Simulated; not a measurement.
# Structure search for PtSeS4

Level of theory: DFT PBE, scalar-relativistic, plane waves, PAW. All cells share a 420 eV cutoff and Γ-centred k meshes spaced at most about 0.3 Å⁻¹ (about 0.25 or finer for metals, 2π included). No spin polarisation.

Formation energies are uncorrected and refer to the elements' standard structures at the same level.

All energies are static (0 K, no zero-point motion). Larger cells and other orderings weren't all tried, so the list isn't exhaustive. For metals, differences of a few meV/atom aren't resolved. Weakly bound directions are ill-defined at this level, which has no dispersion term (P-3m1, I-42m), and this can change margins and order among such cells. These runs have no spin–orbit coupling, which can matter for Pt. Kohn–Sham gaps at this level usually fall short of measured ones. The reference forms of S and Se are held partly by dispersion forces, which this level lacks.

Invented guesses were relaxed alike, and ends that match in structure were merged. ΔE counts from the first row. Coordination counts S atoms around Pt and Se (those within 1.25 times the shortest such distance or 1.15 times the sum of covalent radii, 1.27 where that leaves under three; the shortest distance is added where it exceeds 1.18 times the sum of covalent radii). The ends were matched against large subsets of the Crystallography Open Database and the Materials Project, so a missing match doesn't prove that a structure is unreported.

```
#          reached from  type and space group  atoms  Å³/atom                        coordination  ΔE (meV/atom)  gap on mesh (eV)  in databases                                           checks
1  SrCaSi4 type (P-3m1)       P-3m1 (No. 164)      6     24.0                          Pt 6, Se 6              0              0.87      no match  imaginary modes on a 2×2×1 q mesh (to 69i cm⁻¹)
2   NaClO4 type (I-42m)       I-42m (No. 121)      6     30.7                          Pt 4, Se 4            413              0.00      no match                                                -
3   FeCoSn4 type (I422)         I422 (No. 97)      6     18.3               Pt 8, Se 8 from 2.8 Å            506              0.00      no match                                                -
4   NaYF4 type (P4/mmm)      P4/mmm (No. 123)      6     19.3               Pt 8, Se 8 from 2.7 Å            611              0.00      no match                                                -
5    H4BrN type (P-43m)       P-43m (No. 215)      6     25.5                          Pt 4, Se 4            615              0.00      no match                                                -
6  CePt4Rh type (P-6m2)       P-6m2 (No. 187)      6     19.7              Pt 6, Se 15 from 3.6 Å            677              0.00      no match                                                -
7  LuCdNi4 type (F-43m)       F-43m (No. 216)      6     17.5  Pt 12 from 3.1 Å, Se 12 from 3.1 Å           1275              0.00      no match                                                -
```

The lowest: Space group P-3m1 (No. 164), trigonal, a = 3.579 Å, c = 12.997 Å. Pt is surrounded by 6 S at 2.40 Å; Se is surrounded by 6 S at 2.53 Å; S on its first site is surrounded by 3 Pt at 2.40 Å; S on its second site has 3 Se at 2.53 Å. Its energy over the elements is −0.043 eV/atom. A negative formation energy is needed for stability but isn't enough: competing phases decide. An observed structure of this formula, if there is one, may be missing.

```
CELL_PARAMETERS angstrom
3.57894 0.00000 0.00000
-1.78947 3.09945 0.00000
0.00000 0.00000 12.99696
ATOMIC_POSITIONS crystal
Pt 0.00000 0.00000 0.50000
Se 0.00000 0.00000 0.00000
S 0.66667 0.33333 0.59433
S 0.66667 0.33333 0.11260
S 0.33333 0.66667 0.88740
S 0.33333 0.66667 0.40567
```

The second: Space group I-42m (No. 121), tetragonal, a = 5.779 Å, c = 11.014 Å. Pt has 4 S at 2.24 Å; Se has 4 S at 2.40 Å; around S lie 1 Pt at 2.24 Å and 1 Se at 2.40 Å. Counting S atoms around Pt and Se, the first has Pt 6, Se 6 and the second has Pt 4, Se 4. Cells relaxed within their symmetry can be saddle points. Some candidate types were left out of the draw beforehand, so a known form may be missing.
